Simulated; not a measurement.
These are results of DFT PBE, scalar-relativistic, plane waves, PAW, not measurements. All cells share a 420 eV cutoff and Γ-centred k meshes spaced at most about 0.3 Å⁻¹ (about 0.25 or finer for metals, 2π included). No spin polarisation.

Temperature and zero-point effects are left out.

Problem. Order these relaxed structures of Al5As by energy, lowest first, with the energy over the lowest of them.
A. Space group Pmm2 (No. 25), orthorhombic, a = 3.997 Å, b = 4.034 Å, c = 14.370 Å. Around Al on its first site lie 2 As at 2.52 Å and 4 Al at 2.72–2.82 Å; around Al on its second site lie 4 As at 2.47–2.54 Å, 1 Al at 3.55 Å, 8 Al at 4.00–4.10 Å and 4 Al at 4.35 Å; Al on its third site has 8 Al at 2.71–2.85 Å and 2 As at 2.81 Å; around As on its first site lie 4 Al at 2.47–2.52 Å; 8 more sites not described.
B. Space group P6_322 (No. 182), hexagonal, a = 5.026 Å, c = 9.332 Å. Al on a site of symmetry 2 has 10 Al at 2.86–2.91 Å and 2 As at 2.88 Å; Al on a site of symmetry 32 is surrounded by 9 Al at 2.86–2.90 Å and 3 As at 2.90 Å; around Al on a second site of symmetry 32 lie 9 Al at 2.88–2.90 Å and 3 As at 2.90 Å; As is surrounded by 12 Al at 2.88–2.90 Å.
C. Space group C2 (No. 5), monoclinic, a = 8.514 Å, b = 5.083 Å, c = 5.304 Å, β = 116.1°. Around Al on a site of symmetry 1 lie 10 Al at 2.80–3.06 Å, 1 As at 2.80 Å and 1 As at 3.13 Å; around Al on a site of symmetry 2 lie 2 As at 2.85 Å and 10 Al at 2.86–3.05 Å; Al on a second site of symmetry 1 has 9 Al at 2.80–3.06 Å and 3 As at 2.81–2.95 Å; around As lie 10 Al at 2.80–2.95 Å and 2 Al at 3.13 Å.

Solution. A (0 meV/atom), B (91 meV/atom), C (106 meV/atom). Counting Al atoms around As (those within 1.25 times the shortest such distance or 1.15 times the sum of covalent radii, 1.27 where that leaves under three; the shortest distance is added where it exceeds 1.18 times the sum of covalent radii; a slash parts the counts of unlike sites): A has As 4/6; B has As 12 from 2.9 Å; C has As 12. All come from invented guesses.

The k mesh leaves some 4 meV/atom of noise in the energy of each metallic cell. Cells relaxed within their symmetry can be saddle points. Some structure types and database cells were kept out of the candidates from the start, so a known form may be missing.
